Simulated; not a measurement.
# Charge transition levels of Sr started on an Al site in wurtzite AlN

Supercell of 96 atoms (a = 9.341 Å, b = 10.787 Å, c = 9.967 Å, α = 90.00°, β = 90.00°, γ = 90.00°), the single k point (¼, ¼, ¼) without its symmetry partners, the program with PAW and plane waves, without spin–orbit coupling. Each charge state was relaxed with PBEsol; where several starts ran, each row takes the lowest. The valence top and gap of the host come from its small cell on a dense mesh, with the band extrema sought between the mesh points, lined up by the mean potential. Energies hold the monopole and alignment terms (assumed dielectric constant 8.5) and put the Fermi level at the host's valence top.

PBEsol (host gap 4.09 eV):

| charge | energy less that of q = 0 (eV) | moment (μB) | nearest atoms to the placed atom or the middle of the vacant sites (Å) |
| --- | --- | --- | --- |
| 0 | 0.000 | 1.0 | N 2.28, N 2.28, N 2.28, N 2.35 |
| −1 | 0.947 | 0 (no spin) | N 2.28, N 2.28, N 2.29, N 2.35 |

(1) Where do the PBEsol transition levels lie? A level (q/q′) is [E(q′) − E(q)]/(q − q′).

Semilocal functionals tend to spread a hole or an electron that a hybrid traps.

Answers

(1) Among the charges computed, from the valence top: (0/−1) at 0.95 eV.

Wall time of the runs, where recorded: PBEsol single point (3 runs), 0.3 to 31 s each; PBEsol relaxation (2 runs, 96 atoms), 64 s to 3.8 min each. They ran on 7 threads of Arm Neoverse V2 (where recorded). The times give a sense of scale, and aren't a controlled comparison. Some machines were shared with other jobs. The program was a development build.
